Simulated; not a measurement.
All numbers below come from an electronic-structure code, DFT PBE, scalar-relativistic, plane waves, PAW. Settings: cutoff 420 eV, Γ-centred meshes spaced at most about 0.3 Å⁻¹, and about 0.25 Å⁻¹ or finer for metals (2π included), Gaussian smearing. No spin polarisation.

All energies are static (0 K, no zero-point motion).

Compare these two cells of La₄LuF₃, each relaxed at this level.

1.

```
CELL_PARAMETERS angstrom
3.89243 0.00000 0.00000
-1.94621 3.37094 0.00000
0.00000 0.00000 14.68153
ATOMIC_POSITIONS crystal
La 0.33333 0.66667 0.60209
La 0.66667 0.33333 0.39791
La 0.33333 0.66667 0.19306
La 0.66667 0.33333 0.80694
Lu 0.00000 0.00000 0.00000
F 0.00000 0.00000 0.69212
F 0.00000 0.00000 0.50000
F 0.00000 0.00000 0.30788
```

2.

```
CELL_PARAMETERS angstrom
3.98927 0.00000 0.00000
-1.99464 3.45481 0.00000
0.00000 0.00000 16.19610
ATOMIC_POSITIONS crystal
La 0.00000 0.00000 0.00923
La 0.00000 0.00000 0.43464
La 0.33333 0.66667 0.62850
La 0.33333 0.66667 0.20231
Lu 0.00000 0.00000 0.79684
F 0.00000 0.00000 0.27965
F 0.33333 0.66667 0.04408
F 0.33333 0.66667 0.36476
```

Question: Which form is favoured at zero pressure, and by what margin per atom?

Answer: They are level within the accuracy (5 meV/atom apart, with cell 2 the lower in these runs). Cell 1 has space group P-3m1 (No. 164), 24.1 Å³/atom and no gap on its mesh; cell 2 has space group P3m1 (No. 156), 27.9 Å³/atom and no gap. Counting F atoms around La and Lu (those within 1.25 times the shortest such distance or 1.15 times the sum of covalent radii; the shortest distance is added where it is long for a bond; a slash parts the counts of unlike sites), cell 1 has La 3/6, Lu 2 from 4.5 Å and cell 2 has La 1 from 4.3 Å/3/4/5, Lu 3 from 4.6 Å. In cell 1, La on its first site has 6 F at 2.61–2.70 Å; Lu has 6 La at 3.62 Å, 6 Lu at 3.89 Å and 2 F at 4.52 Å; F on a site of symmetry 3m has 3 La at 2.61 Å, 3 La at 2.81 Å, 1 F at 2.82 Å, 6 F at 3.89 Å and 1 Lu at 4.52 Å; 2 more sites not described. In cell 2, La on its first site is surrounded by 3 F at 2.37 Å and 1 Lu at 3.44 Å; Lu has 4 La at 3.44–3.57 Å and 6 Lu at 3.99 Å; around F on its first site lie 4 La at 2.51–2.62 Å and 3 F at 2.68 Å; 5 more sites not described. Both come from invented guesses.

The k mesh leaves some 4 meV/atom of noise in the energy of each metallic cell. Cells relaxed within their symmetry can be saddle points.
